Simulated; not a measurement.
## Dielectric response of LiF (110) films: cost of one run

Plane-wave DFT, PBEsol, built-in PAW. The cell holds 24 atoms.

Contents of input.yaml:

```yaml
crystal:
  lattice:
    - [2.84964033, 0.0, 0.0]
    - [0.0, 4.03, 0.0]
    - [0.0, 0.0, 33.673021805]
  atoms:
    - { symbol: Li, position: [0.5, 0.5, 0.2741525617] }
    - { symbol: F, position: [0.5, 0.0, 0.2703649385] }
    - { symbol: Li, position: [0.0, 0.0, 0.3082225702] }
[... 15 atom lines left out ...]
    - { symbol: Li, position: [0.0, 0.0, 0.6457914114] }
    - { symbol: F, position: [0.0, 0.5, 0.6466842856] }
    - { symbol: Li, position: [0.5, 0.5, 0.6917774289] }
    - { symbol: F, position: [0.5, 0.0, 0.6896941849] }
    - { symbol: Li, position: [0.0, 0.0, 0.7258474388] }
    - { symbol: F, position: [0.0, 0.5, 0.729635062] }
kpoints:
  mp_grid: { grid: [10, 6, 1] }
hamiltonian:
  xc: pbesol
scf:
  occupations: { method: fixed }
  convergence: { dr2_threshold: 1.0e-10 }
efield:
  axis: 3
  dipole_correction: true
  ramp_position: 0.97
  ramp_width: 0.06
  amplitude: -0.05
relax:
  f_tol: 0.0006
  max_steps: 70
output:
  write_potential: true
  write_density: true
  volumetric_format: npy
```

Started as:

```
> dft run input.yaml --threads 4 --pin off --max-ram 6144MiB --backend cpu --events-out ev --progress --plain --runs-dir out
```

The cutoff in use is 420 eV. For reference, a run of the same kind (10 atoms, 24 k-points, 35 bands and 5,335 plane waves; 31 SCF cycles) took 15 s and 0.56 GiB on the same hardware.

Q: Estimate wall time and peak memory on 4 threads of Arm Neoverse V2, shared host.

A cutoff of 420 eV is a sphere of radius 10.5 Å⁻¹, so a cell of 387 Å³ holds about V·G³/6π² = 7,557 plane waves. At two electrons a band, the 120 electrons need 60 bands, and 24 more are carried. Symmetry cuts the 10×6×1 mesh from 60 to 24 points. The run has 24 k-points, 84 bands and 7,589 plane waves. Taking the work of a cycle as k-points × spins × bands × plane waves, that is 3.4 times the reference, or 50 s at the reference's 31 cycles. The run needed as many. One copy of the wavefunctions takes 0.23 GiB at 16 bytes a coefficient, against 0.067 GiB in the reference; grids, projectors and work arrays come on top. Measured: about 64 s, with a peak of 1.2 GiB. The run took longer than the estimate, which leaves out the steps that grow as the square of the band count.

[Logs are printed without paths, hosts, clocks, repeated set-up lines and the standing remarks that a program may print on its own settings, such as how far it seeks lower states.]

[Hosts, paths, dates, database ids (printed as entryN), source tags and the programs' standing remarks are cut or masked in the printed files.]

[Maps of the electrostatic potential energy from the program leave out the sawtooth potential of an applied field or a dipole correction, so their vacuum need not be flat; planar profiles and work functions include it.]
